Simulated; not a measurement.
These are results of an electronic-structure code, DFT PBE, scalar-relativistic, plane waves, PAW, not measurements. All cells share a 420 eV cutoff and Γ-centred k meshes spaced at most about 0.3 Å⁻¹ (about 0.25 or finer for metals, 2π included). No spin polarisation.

Each guess is relaxed in cell and atoms at zero pressure, on a coarse mesh first where it starts far from rest and then on a converged one. The steps can't lower the symmetry of the start, but it can rise. Energies are static (0 K, no zero-point motion).

Two unrelaxed guesses for LuBeSi4:

A.

```cif
data_structure
_symmetry_space_group_name_H-M 'F-43m'
_symmetry_Int_Tables_number 216
_cell_length_a 6.9862
_cell_length_b 6.9862
_cell_length_c 6.9862
_cell_angle_alpha 90.000
_cell_angle_beta 90.000
_cell_angle_gamma 90.000
_cell_volume 340.97
loop_
_atom_site_label
_atom_site_type_symbol
_atom_site_symmetry_multiplicity
_atom_site_Wyckoff_symbol
_atom_site_fract_x
_atom_site_fract_y
_atom_site_fract_z
_atom_site_occupancy
Lu1 Lu 4 c 0.25000 0.25000 0.25000 1
Be1 Be 4 a 0.00000 0.00000 0.00000 1
Si1 Si 16 e 0.12590 0.37410 0.87410 1
```

B.

```cif
data_structure
_symmetry_space_group_name_H-M 'P6/mmm'
_symmetry_Int_Tables_number 191
_cell_length_a 4.1237
_cell_length_b 4.1237
_cell_length_c 7.5865
_cell_angle_alpha 90.000
_cell_angle_beta 90.000
_cell_angle_gamma 120.000
_cell_volume 111.72
loop_
_atom_site_label
_atom_site_type_symbol
_atom_site_symmetry_multiplicity
_atom_site_Wyckoff_symbol
_atom_site_fract_x
_atom_site_fract_y
_atom_site_fract_z
_atom_site_occupancy
Lu1 Lu 1 b 0.00000 0.00000 0.50000 1
Be1 Be 1 a 0.00000 0.00000 0.00000 1
Si1 Si 2 e 0.00000 0.00000 0.21080 1
Si2 Si 2 d 0.33333 0.66667 0.50000 1
```

Problem. Do they relax into the same structure? If not, which is lower?

Solution. No. A ends lower, by 1.09 eV/atom. A: F-43m at 14.2 Å³/atom → F-43m at 15.2 Å³/atom; B: P6/mmm at 18.6 Å³/atom → P6/mmm at 31.9 Å³/atom. Counting Si atoms around Be and Lu (those within 1.25 times the shortest such distance or 1.15 times the sum of covalent radii; the shortest distance is added where it is long for a bond), the end of A has Lu 12, Be 12 from 3.0 Å and the end of B has Lu 8, Be 2. The end of A holds Si–Si bonds in all directions (shortest 2.51 Å); in the end of B the shortest Si–Si distance is 2.78 Å, near bonding range too. End of A. Conventional cell: a = 7.153 Å. Lu is surrounded by 12 Si at 2.97 Å and 4 Be at 3.10 Å; around Be lie 12 Si at 2.96 Å and 4 Lu at 3.10 Å; Si has 6 Si at 2.51–2.55 Å, 3 Be at 2.96 Å and 3 Lu at 2.97 Å. End of B. Conventional cell: a = 4.816 Å, c = 9.528 Å. Lu has 2 Si at 2.62 Å and 6 Si at 2.78 Å; Be has 2 Si at 2.14 Å; Si on a site of symmetry 6mm has 1 Be at 2.14 Å and 1 Lu at 2.62 Å; 1 more site not described.

Ends held by symmetry can be saddle points. Neither end is the lowest form computed: that has space group P4/mmm (No. 123) and lies 165 meV/atom below the better end. Even the lowest of the cells shown lies +0.12 eV/atom against the elements. Some structure types and database cells were kept out of the candidates from the start, so a known form may be missing.
